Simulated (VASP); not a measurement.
HgSe:

```
CELL_PARAMETERS angstrom
4.17400 0.00000 0.00000
-2.08700 3.61479 0.00000
0.00000 0.00000 9.62600
ATOMIC_POSITIONS crystal
Hg 0.66600 0.00000 0.33333
Hg 0.00000 0.66600 0.66667
Hg 0.33400 0.33400 0.00000
Se 0.54000 0.00000 0.83333
Se 0.00000 0.54000 0.16667
Se 0.46000 0.46000 0.50000
```

Measurements of this composition are mostly on another form, of space group No. 216.

```yaml
Program: VASP 6.6.1
Task: relaxation of cell and atoms
Functional: PBE
Potentials_or_basis: VASP PAW PBE potentials, release 64 (Hg, Se)
Cutoff: 600 eV
k_mesh: 9 × 9 × 3
Occupations: gaussian, width 0.03 eV
Spin: no spin polarisation
```

At the start: pressure 6.2 GPa; volume 24.21 Å³/atom.

Where does the relaxation end?

Over 23 steps the energy falls by 63.0 meV/atom and the volume is 29.73 Å³/atom (+22.8 %); space group P3_121 (No. 152, to 0.05 Å).

The path:
| step | energy change (eV) | largest force (eV/Å) | pressure (GPa) | volume (Å³) |
| --- | --- | --- | --- | --- |
| 1 | 0.0000 | 0.2015 | 6.18 | 145.24 |
| 2 | -0.2023 | 0.5377 | -1.85 | 165.76 |
| 3 | -0.2454 | 0.3433 | 0.10 | 159.05 |
| 4 | -0.2619 | 0.3074 | 0.10 | 159.82 |
| 5 | -0.3006 | 0.1836 | 0.14 | 162.13 |
| 6 | -0.3196 | 0.1395 | 0.43 | 166.78 |
| 7 | -0.3229 | 0.1148 | 0.32 | 165.44 |
| 8 | -0.3257 | 0.1226 | -0.53 | 169.04 |
| 9 | -0.3265 | 0.1201 | -0.26 | 167.84 |
| 10 | -0.3324 | 0.1143 | -0.23 | 168.35 |
| 11 | -0.3468 | 0.0956 | -0.14 | 169.85 |
| 12 | -0.3613 | 0.0425 | 0.18 | 172.81 |
| 13 | -0.3672 | 0.0885 | -0.27 | 175.63 |
| 14 | -0.3676 | 0.1147 | -0.40 | 176.51 |
| 15 | -0.3707 | 0.1019 | -0.34 | 176.91 |
| 16 | -0.3764 | 0.0649 | -0.17 | 178.09 |
| 17 | -0.3718 | 0.0577 | 0.17 | 180.45 |
| 18 | -0.3772 | 0.0454 | -0.09 | 178.75 |
| 19 | -0.3775 | 0.0182 | 0.03 | 178.23 |
| 20 | -0.3775 | 0.0141 | 0.08 | 178.05 |
| 21 | -0.3775 | 0.0149 | 0.05 | 178.13 |
| 22 | -0.3777 | 0.0107 | 0.03 | 178.20 |
| 23 | -0.3779 | 0.0049 | -0.01 | 178.41 |

Final structure:
```
CELL_PARAMETERS angstrom
4.54859 0.00000 0.00000
-2.27429 3.93919 0.00000
0.00000 0.00000 9.95694
ATOMIC_POSITIONS crystal
Hg 0.72930 0.00000 0.33333
Hg 0.00000 0.72930 0.66667
Hg 0.27070 0.27070 0.00000
Se 0.48421 0.00000 0.83333
Se 0.00000 0.48421 0.16667
Se 0.51579 0.51579 0.50000
```

Caveat: the volume moved by over 15 % at a fixed basis, so the end points are rough.

Run time: the PBE cell relaxation behind this (6 atoms in its input) needed 17 min of wall time on 2 MPI ranks of Intel Xeon Platinum 8375C (Ice Lake). Command: `mpirun -np 2 vasp_std > vasp.out`. The host was shared with other jobs.
